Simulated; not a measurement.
All numbers below come from DFT PBE, scalar-relativistic, plane waves, PAW. All cells share a 420 eV cutoff and Γ-centred k meshes spaced about 0.3 Å⁻¹ or finer (0.25 for metals, 2π included). Collinear spin in cells that started with moments and kept them past the coarse steps, no spin elsewhere.

All energies are static (0 K, no zero-point motion). All come from trial cells, and lower structures may exist.

**Question.** These unrelaxed guesses for TlCrF4 are each relaxed within their symmetry. Order them by the energy at which they end, lowest first.
1.

```xyz
6
Lattice="3.6422 -3.7064 0.0000 3.6422 3.7064 0.0000 0.0000 0.0000 3.3929" Properties=species:S:1:pos:R:3 pbc="T T T"
Cr    3.6422    0.0000    1.6964
Tl    0.0000    0.0000    0.0000
F     1.4304    0.0000    1.6964
F     5.8541    0.0000    1.6964
F     3.6422    1.4655    0.0000
F     3.6422   -1.4655    0.0000
```

2.

```xyz
6
Lattice="-2.8236 2.8236 3.3041 2.8236 -2.8236 3.3041 2.8236 2.8236 -3.3041" Properties=species:S:1:pos:R:3 pbc="T T T"
Cr    0.0000    0.0000    3.3041
Tl    0.0000    0.0000    0.0000
F     1.0864    1.0864    3.3041
F     1.7372    1.7372    0.0000
F    -1.0864    1.0864    3.3041
F     1.0864   -1.0864    3.3041
```

3.

```xyz
6
Lattice="3.4894 0.0000 0.0000 0.0000 3.4894 0.0000 0.0000 0.0000 6.0029" Properties=species:S:1:pos:R:3 pbc="T T T"
Cr    1.7447    1.7447    3.0015
Tl    0.0000    0.0000    0.0000
F     1.7447    1.7447    4.6921
F     1.7447    1.7447    1.3108
F     1.7447    0.0000    3.0015
F     0.0000    1.7447    3.0015
```

**Answer.** 3 (ends in P4/mmm, 0 meV/atom), 1 (ends in Cmmm, 55 meV/atom), 2 (ends in I4/mmm, 288 meV/atom).

No dispersion correction is applied, so the spacing and binding between layers, chains or molecules are poorly described (P4/mmm, Cmmm, I4/mmm), and this can change margins and order among such cells. These runs have no spin–orbit coupling, which can matter for Tl. No Hubbard U is applied to the 3d shell of Cr. Another magnetic order may lie lower. With atoms moved at random, Cmmm came back. Without a clear test, and held by symmetry: P4/mmm and I4/mmm. Some types were kept out of the candidates beforehand, so the set may lack a known form.

Cost: 6 of the runs behind this (PBE cell relaxation; inputs of 6 atoms) took 23 to 92 s of wall time each (median 38 s), on one thread of Intel Xeon 6975P-C (Granite Rapids). Launch command: `dft run input.yaml --threads 1 --pin off --max-ram 2560MiB --backend cpu --events-out ev --progress --plain --runs-dir out`. The hosts were shared, and the program was a development build.
